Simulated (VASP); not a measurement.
# Rb (Fm-3m) in VASP: notebook, part 2 of 2

VASP 6.6.1. The steps go on from the part before.

## (3) Single point, PBE

Contents of INCAR:

```
SYSTEM = Rb
  PREC = Accurate
  ENCUT = 520
  EDIFF = 1E-6
  ISMEAR = -1
  SIGMA = 0.03
  LREAL = .False.
  LASPH = .True.
  NELM = 60
  ALGO = Normal
  ISIF = 2
  LWAVE = .False.
  LCHARG = .False.
  GGA = PE
  NBANDS = 10
```

Contents of KPOINTS:

```
Automatic mesh
0
Gamma
  11 11 11
  0 0 0
```

Contents of POSCAR:

```
Rb
1.0
    0.0000000000      3.5757758667      3.5757758667
    3.5757758667      0.0000000000      3.5757758667
    3.5757758667      3.5757758667      0.0000000000
Rb
1
Direct
    0.0000000000      0.0000000000      0.0000000000
```

Potentials or basis: VASP PAW PBE potentials, release 64 (Rb_sv).

Launch:

```
> cat potpaw_PBE.64/Rb_sv/POTCAR > POTCAR
> mpirun -np 1 vasp_std > vasp.out
```

OUTCAR:

```text
SYSTEM = Rb
   PREC = Accurate
   ENCUT = 520
   EDIFF = 1E-6
   ISMEAR = -1
   LREAL = .False.
   LASPH = .True.
   NELM = 60
   ISIF = 2
   GGA = PE

 ion  position               nearest neighbor table
   1  0.000  0.000  0.000-

  LATTYP: Found a face centered cubic cell.
 ALAT       =     7.1515517334

  Lattice vectors:

 A1 = (   0.0000000000,   3.5757758667,   3.5757758667)
 A2 = (   3.5757758667,   0.0000000000,   3.5757758667)
 A3 = (   3.5757758667,   3.5757758667,   0.0000000000)

Analysis of symmetry for initial positions (statically):
=====================================================================
 Subroutine PRICEL returns:
 Original cell was already a primitive cell.

 Routine SETGRP: Setting up the symmetry group for a
 face centered cubic supercell.

 Subroutine GETGRP returns: Found 48 space group operations
 (whereof 48 operations were pure point group operations)
 out of a pool of 48 trial point group operations.

The static configuration has the point symmetry O_h .

Analysis of symmetry for dynamics (positions and initial velocities):
=====================================================================
 Subroutine PRICEL returns:
 Original cell was already a primitive cell.

 Routine SETGRP: Setting up the symmetry group for a
 face centered cubic supercell.

 Subroutine GETGRP returns: Found 48 space group operations
 (whereof 48 operations were pure point group operations)
 out of a pool of 48 trial point group operations.

The dynamic configuration has the point symmetry O_h .

 Subroutine INISYM returns: Found 48 space group operations
 (whereof 48 operations are pure point group operations),
 and found     1 'primitive' translations

----------------------------------------------------------------------------------------

                                     Primitive cell

  volume of cell :      91.4410

  direct lattice vectors                    reciprocal lattice vectors
     0.000000000  3.575775867  3.575775867    -0.139829793  0.139829793  0.139829793
     3.575775867  0.000000000  3.575775867     0.139829793 -0.139829793  0.139829793
     3.575775867  3.575775867  0.000000000     0.139829793  0.139829793 -0.139829793

  length of vectors
     5.056910727  5.056910727  5.056910727     0.242192306  0.242192306  0.242192306

  position of ions in fractional coordinates (direct lattice)
     0.000000000  0.000000000  0.000000000

  ion indices of the primitive-cell ions
   primitive index   ion index
                 1           1

----------------------------------------------------------------------------------------

 KPOINTS: Automatic mesh

Automatic generation of k-mesh.
 Grid dimensions read from file:
 generate k-points for:   11   11   11

 Generating k-lattice:

  Cartesian coordinates                     Fractional coordinates (reciprocal lattice)
    -0.012711799  0.012711799  0.012711799     0.090909091  0.000000000  0.000000000
     0.012711799 -0.012711799  0.012711799     0.000000000  0.090909091  0.000000000
     0.012711799  0.012711799 -0.012711799     0.000000000  0.000000000  0.090909091

  Length of vectors
     0.022017482  0.022017482  0.022017482

  Shift w.r.t. Gamma in fractional coordinates (k-lattice)
     0.000000000  0.000000000  0.000000000

 Subroutine IBZKPT returns following result:
 ===========================================

 Found     56 irreducible k-points:

 Following reciprocal coordinates:
            Coordinates               Weight
  0.000000  0.000000  0.000000      1.000000
  0.090909  0.000000  0.000000      8.000000
  0.181818  0.000000  0.000000      8.000000
  0.272727  0.000000  0.000000      8.000000
  0.363636  0.000000  0.000000      8.000000
  0.454545  0.000000  0.000000      8.000000
[... 16 lines left out ...]
 -0.272727  0.181818  0.000000     24.000000
 -0.181818  0.181818  0.000000     12.000000
 [... further k-points ...]
   k-points           NKPTS =     56   k-points in BZ     NKDIM =     56   number of bands    NBANDS=     10
   number of dos      NEDOS =    301   number of ions     NIONS =      1
   total plane-waves  NPLWV =  64000
   dimension x,y,z NGX =    40 NGY =   40 NGZ =   40
   dimension x,y,z NGXF=    80 NGYF=   80 NGZF=   80
   ions per type =               1
   NGX,Y,Z   is equivalent  to a cutoff of  13.15, 13.15, 13.15 a.u.
   NGXF,Y,Z  is equivalent  to a cutoff of  26.30, 26.30, 26.30 a.u.
 SYSTEM =  Rb
   PREC   = accura    normal or accurate (medium, high low for compatibility)
   ISTART =      0    job   : 0-new  1-cont  2-samecut
   ICHARG =      2    charge: 1-file 2-atom 10-const
   ISPIN  =      1    spin polarized calculation?
   LNONCOLLINEAR =      F non collinear calculations
   LSORBIT =      F    spin-orbit coupling
   LASPH  =      T    aspherical Exc in radial PAW
   ENCUT  =  520.0 eV  38.22 Ry    6.18 a.u.   9.40  9.40  9.40*2*pi/ulx,y,z
   NELM   =     60;   NELMIN=  2; NELMDL= -5     # of ELM steps
   EDIFF  = 0.1E-05   stopping-criterion for ELM
   LREAL  =      F    real-space projection
   EDIFFG = 0.1E-04   stopping-criterion for IOM
   NSW    =      0    number of steps for IOM
   IBRION =     -1    ionic relax: 0-MD 1-quasi-New 2-CG
   NFREE  =      0    steps in history (QN), initial steepest desc. (CG)
   ISIF   =      2    stress and relaxation
   ISYM   =      2    0-nonsym 1-usesym 2-fastsym
   POTIM  = 0.5000    time-step for ionic-motion
   TEBEG  =    0.0;   TEEND  =   0.0 temperature during run
   PSTRESS=    0.0 pullay stress
   NELECT =       9.0000    total number of electrons
   NUPDOWN=      -1.0000    fix difference up-down
   EMIN   =  10.00;   EMAX   =-10.00  energy-range for DOS
   EFERMI =   0.00;   METHOD = LEGACY
   ISMEAR =    -1;   SIGMA  =   0.03  broadening in eV -4-tet -1-fermi 0-gaus
   EFERMI_NEDOS =   21; number of points for ismear=-14 and -15
   IALGO  =     38    algorithm
   IMIX   =      4    mixing-type and parameters
     AMIX     =   0.40;   BMIX     =  1.00
     AMIX_MAG =   1.60;   BMIX_MAG =  1.00
  volume/ion in A,a.u.               =      91.44       617.07
  Fermi-wavevector in a.u.,A,eV,Ry     =   0.755861  1.428371  7.773364  0.571326
  Thomas-Fermi vector in A             =   1.853851
   LORBIT       =      0    0 simple, 1 ext, 2 COOP (PROOUT), +10 PAW based schemes
   GGA     = PE    functional components
   LHFCALC =     F    Hartree Fock is set to
   AEXX    =    0.0000 exact exchange contribution
   IVDW    =     0    specifies the selected vdW correction
   LEPSILON=     F    determine dielectric tensor
   LRPA    =     F    only Hartree local field effects (RPA)
 non-spin polarized calculation
  energy-cutoff  :      520.00
  volume of cell :       91.44
 maximum number of plane-waves:      2482
 NGX is ok and might be reduce to    40
   NGX = 19   NGY = 19   NGZ = 19

 number of electron       9.0000000 magnetization

 Free energy of the ion-electron system (eV)
  ---------------------------------------------------
  ext. energy  EPLUGINS =         0.00000000
  ---------------------------------------------------
  free energy    TOTEN  =        -0.93744283 eV

  energy without entropy =       -0.93443851  energy(sigma->0) =       -0.93594067

 E-fermi :   0.0254     XC(G=0):  -5.4541

 val. band max:       -0.0131331727   @ k =  -0.2727   0.2727   0.0000
 cond. band min:       0.0534517130   @ k =  -0.2727   0.2727   0.0909
 fundamental gap:      0.0665848857
 Fermi energy:         0.0253965096

 k-point     1 :       0.0000    0.0000    0.0000
  band No.  band energies     occupation
      1     -28.8997      2.00000
      2     -12.9435      2.00000
      3     -12.9435      2.00000
      4     -12.9435      2.00000
      5      -1.9654      2.00000
      6       3.5900      0.00000
      7       3.5900      0.00000
      8       3.5900      0.00000
      9       4.9193      0.00000
     10       4.9193      0.00000

 k-point     2 :       0.0909    0.0000    0.0000
  band No.  band energies     occupation
      1     -28.8994      2.00000
      2     -12.9511      2.00000
      3     -12.9446      2.00000
      4     -12.9446      2.00000
      5      -1.8735      2.00000
      6       3.3305      0.00000
      7       3.6297      0.00000
      8       3.6297      0.00000
      9       4.8099      0.00000
     10       4.8099      0.00000
[... 274 lines left out ...]
 k-point    24 :      -0.1818    0.1818    0.0000
  band No.  band energies     occupation
      1     -28.8973      2.00000
      2     -12.9946      2.00000
      3     -12.9651      2.00000
      4     -12.9500      2.00000
      5      -1.0353      2.00000
      6       2.2820      0.00000
      7       2.9120      0.00000
      8       3.9665      0.00000
      9       4.1750      0.00000
     10       5.3057      0.00000

 [... further k-points ...]
[... 5 lines left out ...]
  --------------------------------------------------------------------------------------
  -------------------------------------------------------------------------------------
  Total       -0.0020470     -0.0020470     -0.0020470      0.0000000      0.0000000     -0.0000000
  in kB       -0.0358663     -0.0358663     -0.0358663      0.0000000      0.0000000     -0.0000000
  external PRESSURE =      -0.0358663 kB  Pullay stress =       0.0000000 kB

 VOLUME and BASIS-vectors are now :
 -----------------------------------------------------------------------------
  energy-cutoff  :      520.00
  volume of cell :       91.44
      direct lattice vectors                 reciprocal lattice vectors
     0.000000000  3.575775867  3.575775867    -0.139829793  0.139829793  0.139829793
     3.575775867  0.000000000  3.575775867     0.139829793 -0.139829793  0.139829793
     3.575775867  3.575775867  0.000000000     0.139829793  0.139829793 -0.139829793

 POSITION                                       TOTAL-FORCE (eV/Angst)
 -----------------------------------------------------------------------------------
      0.00000      0.00000      0.00000        -0.000000     -0.000000     -0.000000
 -----------------------------------------------------------------------------------
    total drift:                               -0.000000     -0.000000     -0.000000

  FREE ENERGIE OF THE ION-ELECTRON SYSTEM (eV)
  ---------------------------------------------------
  free  energy   TOTEN  =        -0.9374428259 eV

  energy  without entropy=       -0.9344385099  energy(sigma->0) =       -0.93594067
```

OSZICAR:

```text
N       E                     dE             d eps       ncg     rms          rms(c)
DAV:   1     0.420700499576E+02    0.42070E+02   -0.32961E+03  1120   0.657E+02
DAV:   2     0.184873106428E+01   -0.40221E+02   -0.39375E+02  1250   0.124E+02
DAV:   3    -0.819847224894E+00   -0.26686E+01   -0.26533E+01  1530   0.323E+01
DAV:   4    -0.933421816274E+00   -0.11357E+00   -0.11344E+00  1568   0.561E+00
DAV:   5    -0.936043186945E+00   -0.26214E-02   -0.26212E-02  1540   0.718E-01    0.121E+00
DAV:   6    -0.936518820566E+00   -0.47563E-03   -0.18045E-03  1546   0.248E-01    0.728E-01
DAV:   7    -0.937331207052E+00   -0.81239E-03   -0.29843E-03  1326   0.316E-01    0.450E-02
DAV:   8    -0.937433875267E+00   -0.10267E-03   -0.11855E-04  1332   0.897E-02    0.175E-02
DAV:   9    -0.937443238922E+00   -0.93637E-05   -0.90531E-06  1450   0.230E-02    0.505E-03
DAV:  10    -0.937442825890E+00    0.41303E-06   -0.36968E-06  1500   0.104E-02
   1 F= -.93744283E+00 E0= -.93594067E+00  d E =-.300432E-02
```

Wall time 44 s (1 thread of Intel Xeon Platinum 8488C (Sapphire Rapids), shared host); peak memory 0.24 GiB.

What came out:

* Free energy: -0.9374 eV
* Pressure: 0.0 GPa
* Band gap on the k mesh: none (metal or under the smearing width)

## (4) Single point, PBE

Contents of INCAR:

```
ALGO = Normal
EDIFF = 1E-7
ENCUT = 520
GGA = PE
ISIF = 2
ISMEAR = -1
LASPH = True
LCHARG = False
LREAL = False
LWAVE = False
NBANDS = 10
NELM = 60
PREC = Accurate
SIGMA = 0.03
```

Contents of KPOINTS:

```
k-points
0
Gamma
  11 11 11
```

Contents of POSCAR:

```
Rb
1.0
    0.0000000000      3.5757758617      3.5757758617
    3.5757758617      0.0000000000      3.5757758617
    3.5757758617      3.5757758617      0.0000000000
Rb
1
Direct
    0.0000000000      0.0000000000      0.0000000000
```

Launch:

```
> cat potpaw_PBE.64/Rb_sv/POTCAR > POTCAR
> mpirun -np 1 vasp_std > vasp.out
```

Wall time 51 s (1 thread of Intel Xeon Platinum 8259CL at 2.50GHz (Skylake/Cascade Lake), shared host); peak memory 0.25 GiB.

It converged, with:

- Free energy: -0.9374 eV
- Pressure: 0.0 GPa
- Band gap on the k mesh: none (metal or under the smearing width)

Levels at points of the mesh, in eV from the Fermi level:
```
           k point  band 3  band 4  band 5  band 6  band 7  band 8
(0.00, 0.00, 0.00)  -12.97  -12.97   -1.99    3.56    3.56    3.56
```
